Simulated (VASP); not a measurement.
Runs of VASP 6.6.1 on HgS. The structure is cubic, space group Fm-3m (No. 225). Conventional cell: a = 5.563 Å, b = 5.563 Å, c = 5.563 Å, α = 90.00°, β = 90.00°, γ = 90.00°. Around Hg (site symmetry m-3m) lie 6 S at 2.78 Å. Around S (site symmetry m-3m) lie 6 Hg at 2.78 Å. The cell was built by a generator and needn't be a form met in nature.

```csv
task,level,cell,cutoff (eV),gap on the mesh (eV),pressure (GPa),relaxed volume (Å³/atom)
relaxation of cell and atoms,r2SCAN,relaxed,600,none,0.0,21.11
relaxation of cell and atoms,PBE,relaxed,600,none,0.0,21.64
single point,PBE,"Fm-3m, 21.52 Å³/atom",520,none,0.3,-
single point,r2SCAN,"Fm-3m, 20.96 Å³/atom",520,none,(a),-
```

Alike in all rows: potentials or basis VASP PAW PBE potentials, release 64 (Hg, S); no spin polarisation; k mesh 8 × 8 × 8; smearing fermi-dirac 0.02 eV.

Task: Fill in the values left out.

Result: (a) 0.5.

Caveats: the PAW data sets were made with another functional, which shifts forces and pressure a little (some runs); the volume moved by over 15 % at a fixed basis, so the end points are rough (some runs).

A k mesh can miss the band edges, and the runs leave out spin-orbit coupling on Hg.

A gap of «none» marks a metal or a gap under the smearing width.

Wall time of the runs with 2 atoms in the input: PBE single point, 20 s; r2SCAN single point, 61 s; PBE cell relaxation, 74 s; r2SCAN cell relaxation, 1.9 min. They ran on one MPI rank of Intel Xeon Platinum 8488C (Sapphire Rapids). Launch command: `mpirun -np 1 vasp_std > vasp.out`. Each time covers all that its run computed. The hosts were shared with other jobs, which can slow a run.
